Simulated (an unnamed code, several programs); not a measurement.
Energy against volume for LaAs (CsCl type), at fixed shape and fractional coordinates, computed by several methods (PBE and r2SCAN, where shown, with plane waves in the unnamed code); the cell shown is that of r2SCAN. The symmetry is Pm-3m (No. 221, cubic); a = 3.744 Å in the conventional setting, 26.24 Å³ an atom. La has 8 As at 3.24 Å; As has 8 La at 3.24 Å. Note: simulated data, non-magnetic, for a generated structure that need not be the stable one. Energies count from each curve's lowest point; fits are third-order Birch-Murnaghan.

```
La As
1.0
     3.74405    0.00000    0.00000
     0.00000    3.74405    0.00000
     0.00000    0.00000    3.74405
La As
1 1
Direct
  0.00000 0.00000 0.00000
  0.50000 0.50000 0.50000
```

PBE, on the shape of its own relaxed cell:
```
V (Å³/atom)  E (meV/atom)
     24.667         21.67
     25.455          5.11
     26.242          0.00
     27.029          4.71
     27.817         17.81
```
V₀ = 26.24 Å³ an atom and B₀ = 66 GPa.

light PBE (260 eV and a coarse mesh), on the shape of the cell shown:

| V (Å³/atom) | E (meV/atom) |
| --- | --- |
| 24.143 | 34.72 |
| 25.192 | 0.00 |
| 26.242 | 7.81 |
| 27.292 | 25.30 |
| 28.341 | 41.22 |
| 29.391 | 72.18 |

The points scatter about the fit by more than 0.3 meV an atom, since at so low a cutoff the number of plane waves jumps with the volume, so no fit is quoted.

r2SCAN, on the shape of its own relaxed cell:

| V (Å³/atom) | E (meV/atom) |
| --- | --- |
| 24.667 | 23.42 |
| 25.455 | 5.53 |
| 26.242 | 0.00 |
| 27.029 | 5.10 |
| 27.817 | 19.39 |

V₀ = 26.24 Å³ an atom and B₀ = 72 GPa.

Wall-clock times with 2 atoms in the input, where recorded: PBE single point (11 runs), 0.38 to 0.76 s each; r2SCAN single point (5 runs), 1.8 to 2 s each. They ran on 2 threads of Arm Neoverse V2. Launch command: `dft run input.yaml --threads 2 --pin off --max-ram 2764MiB --backend cpu --events-out ev --progress --plain --runs-dir out`. The times give a sense of scale, and aren't a controlled comparison. The hosts were shared, and the unnamed code was a development build.
